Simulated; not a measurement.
A Ga vacancy next to a N vacancy in wurtzite GaN, 94 atoms, charge +1

All numbers come from an electronic-structure code (PAW, plane waves, no spin–orbit coupling) at the single k point (¼, ¼, ¼) without its symmetry partners. The atoms were relaxed with PBEsol in a fixed cell; other functionals are single points on those atoms unless said otherwise. The valence top and gap of the host come from its small cell on a dense mesh, with the band extrema sought between the mesh points, lined up by the mean potential, PBEsol gap 1.87 eV, r²SCAN gap 2.35 eV. The charge correction uses an assumed dielectric constant of 9.5.

Cell: a = 9.548 Å, b = 11.025 Å, c = 10.371 Å, α = 90.00°, β = 90.00°, γ = 90.00°.

Nearest atoms after relaxation, from the placed atom (for vacancies from the middle of the vacant sites): N at 2.53 Å, N at 2.56 Å, N at 2.58 Å, Ga at 2.76 Å, Ga at 2.77 Å, Ga at 2.77 Å, Ga at 3.30 Å, Ga at 3.31 Å.

Chemical potentials μ are those of reference phases of the elements at zero temperature by the same functional (the usual solids, diamond for C, grey Sn, and the molecules H2, N2, O2, F2, Cl2, Br2 and S8).

| functional | E(defect) − E(host) − Σ nμ + q·E_VBM (eV) | monopole (eV) | alignment (eV) | formation energy at E_F = VBM (eV) | moment (μB) | wall time, shared host |
| --- | --- | --- | --- | --- | --- | --- |
| PBEsol | 7.54 | 0.21 | -0.39 | 7.36 | 1.0 | 12 s on NVIDIA GB200 (relaxation) |
| r²SCAN | 7.80 | 0.21 | -0.39 | 7.62 | 1.0 | 7.3 s on NVIDIA GB200 |

r²SCAN one-electron levels near the gap (the ten most localised at most), from the host's valence top, not corrected for the charge's images:

| level (eV) | spin | filling | atoms sharing it | element of the atom with most weight |
| --- | --- | --- | --- | --- |
| -0.25 | up | 1.00 | 49.5 | spread |
| -0.15 | up | 1.00 | 38.6 | spread |
| -0.12 | down | 1.00 | 44.4 | spread |
| 0.09 | up | 1.00 | 7.6 | N |
| 0.12 | down | 1.00 | 8.7 | N |
| 0.37 | up | 1.00 | 4.2 | N |
| 0.83 | down | 1.00 | 5.5 | N |
| 1.08 | down | 0.00 | 5.5 | N |
| 1.71 | up | 0.00 | 10.0 | Ga |
| 1.72 | down | 0.00 | 10.4 | Ga |

PBEsol tends to spread a hole over several anions where a hybrid would trap it on one, and single points on PBEsol atoms lack that distortion.

All elements are taken at their own reference at once; growth conditions shift these energies, within the limits that competing phases set.

One k point and a cell of this size can leave errors of several tenths of an eV in such numbers.
